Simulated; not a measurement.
The elements of this relaxed trial crystal are hidden behind letters.

```
lattice vectors (Å)
   4.8307    0.0000    0.0000
  -2.4153    4.1835    0.0000
   0.0000    0.0000    5.7211
fractional positions
X 0.3333 0.6667 0.2500
X 0.6667 0.3333 0.7500
Z 0.3333 0.6667 0.7500
Z 0.6667 0.3333 0.2500
Z 0.0000 0.0000 0.0000
Z 0.0000 0.0000 0.5000
```

Computed with an electronic-structure code, DFT PBE, scalar-relativistic, plane waves, PAW. The final run on the 6-atom cell used 420 eV, a Γ-centred 12×12×8 mesh, 0.10 eV smearing and no spin polarisation.

| Property | Result |
| --- | --- |
| Space group | P6_3/mmc (No. 194) |
| Conventional cell | a = 4.831 Å, c = 5.721 Å |
| Volume per atom | 19.27 Å³ |
| Density | 6.39 g/cm³ |
| Energy over the elements | +0.39 eV/atom |
| Gap on the 12×12×8 mesh of the 6-atom cell | 0 eV (a metal) |

Energies are uncorrected and count from the elements' standard states at the same level.

Q: X is a p-block element of period 4 and Z is a p-block element of period 4. Which elements are they?

A: X = Ge, Z = As, so the formula is GeAs2, here in the Ni2In type. Density times volume gives a mean mass of 6.39 × 19.27/1.6605 = 74.2 u per atom, and this set has 74.2 u. Among the elements that the hints allow, noble gases aside, only these give it. Around Ge lie 5 As at 2.79–2.86 Å and 6 As at 3.13 Å; As on a site of symmetry -6m2 is surrounded by 5 Ge at 2.79–2.86 Å and 6 As at 3.13 Å; As on a site of symmetry -3m is surrounded by 2 As at 2.86 Å, 6 As at 3.13 Å and 6 Ge at 3.13 Å.

A structure relaxed within its symmetry needn't be a true minimum.

Wall time of the runs with 6 atoms in the input, where recorded: PBE single point, 8.5 s; PBE cell relaxation (2 runs), 52 s to 2.5 min each. They ran on one thread of Arm Neoverse V2. Launch command: `dft run input.yaml --threads 1 --pin off --max-ram 2048MiB --backend cpu --events-out ev --progress --plain --runs-dir out`. This isn't a like-for-like benchmark. The hosts were shared, and the program was a development build.
